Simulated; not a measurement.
Notes on LaAg

```xyz
2
Lattice="3.7202 0.0000 0.0000 0.0000 3.7202 0.0000 0.0000 0.0000 3.7202" Properties=species:S:1:pos:R:3 pbc="T T T"
Ag    0.0000    0.0000    0.0000
La    1.8601    1.8601    1.8601
```

Level: PBE, no spin polarisation; 420 eV; 9×9×9 Γ-centred mesh; fermi-dirac occupations (width 0.1 eV); the program, fixed geometry.

- Charges: Bader charges in e: La +1.17, Ag -1.17. In the mean La gives up most and Ag takes most.
- Formation energy: -0.23 eV an atom against the elements' usual phases (free molecules for gases, crystals otherwise, with no correction for O₂ or N₂), so it is bound against them; other compounds may still compete. Relaxing would lower it.
- At the Fermi level: It is a metal, with about 2.2 states/eV a cell as the mean within 0.25 eV of the Fermi level, mostly La d (70 %).
- Stress: The pressure is 5.4 GPa (compression positive), so with the atoms held at these fractions the cell would first expand.
- Contacts: Ag–La at 3.22 Å: least valence density 0.17 e/Å³ and ELF 0.17 there. Ag–Ag at 3.72 Å: least valence density 0.11 e/Å³ and ELF 0.34 there. La–La at 3.72 Å: least valence density 0.07 e/Å³ and ELF 0.05 there. These are pseudo-fields; inside the PAW spheres they differ from the all-electron ones.

Origin: a known structure type with other elements, at an estimated volume, so it need not be a known compound. Caveats: f levels without a U or exact exchange are poorly placed.

The run behind this (2 atoms in its input) took 13 s (wall time) on one thread (processor not recorded). The program was a development build.
